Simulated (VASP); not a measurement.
GaF:

```xyz
2
Lattice="0.0000 2.5770 2.5770 2.5770 0.0000 2.5770 2.5770 2.5770 0.0000" Properties=species:S:1:pos:R:3 pbc="T T T"
Ga    1.2885    1.2885    1.2885
F     0.0000    0.0000    0.0000
```

The cell was built by a generator and needn't be a form met in nature.

```yaml
Program: VASP 6.6.1
Task: relaxation of cell and atoms
Functional: revPBE
Dispersion: D3(BJ)
Potentials_or_basis: VASP PAW PBE potentials, release 64 (Ga_d, F)
Cutoff: 600 eV
k_mesh: 9 × 9 × 9
Occupations: fermi-dirac, width 0.05 eV
Spin: no spin polarisation
```

At the start: pressure 14.1 GPa; volume 17.11 Å³/atom.

How do energy, volume and symmetry change on relaxing?

Over 15 steps the energy falls by 367.9 meV/atom and the volume is 24.58 Å³/atom (+43.6 %); space group F-43m (No. 216, to 0.05 Å).

Step by step:
| step | energy change (eV) | largest force (eV/Å) | pressure (GPa) | volume (Å³) |
| --- | --- | --- | --- | --- |
| 1 | 0.0000 | 0.0000 | 14.13 | 34.23 |
| 2 | -0.5309 | 0.0000 | 3.70 | 42.26 |
| 3 | -0.5685 | 0.0000 | 4.31 | 43.92 |
| 4 | -0.7087 | 0.0000 | 5.23 | 47.36 |
| 5 | -0.6328 | 0.0000 | -4.28 | 54.79 |
| 6 | -0.7168 | 0.0000 | -2.70 | 51.09 |
| 7 | -0.7359 | 0.0000 | -0.14 | 49.20 |
| 8 | -0.7353 | 0.0000 | 0.70 | 48.87 |
| 9 | -0.7356 | 0.0000 | 0.47 | 48.93 |
| 10 | -0.7358 | 0.0000 | 0.17 | 49.06 |
| 11 | -0.7357 | 0.0000 | -0.40 | 49.32 |
| 12 | -0.7357 | 0.0000 | -0.31 | 49.30 |
| 13 | -0.7358 | 0.0000 | -0.18 | 49.24 |
| 14 | -0.7359 | 0.0000 | 0.07 | 49.12 |
| 15 | -0.7359 | 0.0000 | -0.04 | 49.15 |

Final structure:
```cif
data_structure
_symmetry_space_group_name_H-M 'P 1'
_symmetry_Int_Tables_number 1
_cell_length_a 4.1118
_cell_length_b 4.1118
_cell_length_c 4.1118
_cell_angle_alpha 60.000
_cell_angle_beta 60.000
_cell_angle_gamma 60.000
_cell_volume 49.15
loop_
_atom_site_label
_atom_site_type_symbol
_atom_site_fract_x
_atom_site_fract_y
_atom_site_fract_z
_atom_site_occupancy
Ga1 Ga 0.25000 0.25000 0.25000 1
F1 F 0.00000 0.00000 0.00000 1
```

Caveat: the volume moved by over 15 % at a fixed basis, so the end points are rough; the PAW data sets were made with another functional, which shifts forces and pressure a little.

Run time: the revPBE+D3(BJ) cell relaxation behind this (2 atoms in its input) took 3.3 min of wall time on one MPI rank of AMD EPYC 7R13 (Zen 3). Command: `mpirun -np 1 vasp_std > vasp.out`. The host was shared with other jobs, which can slow a run.
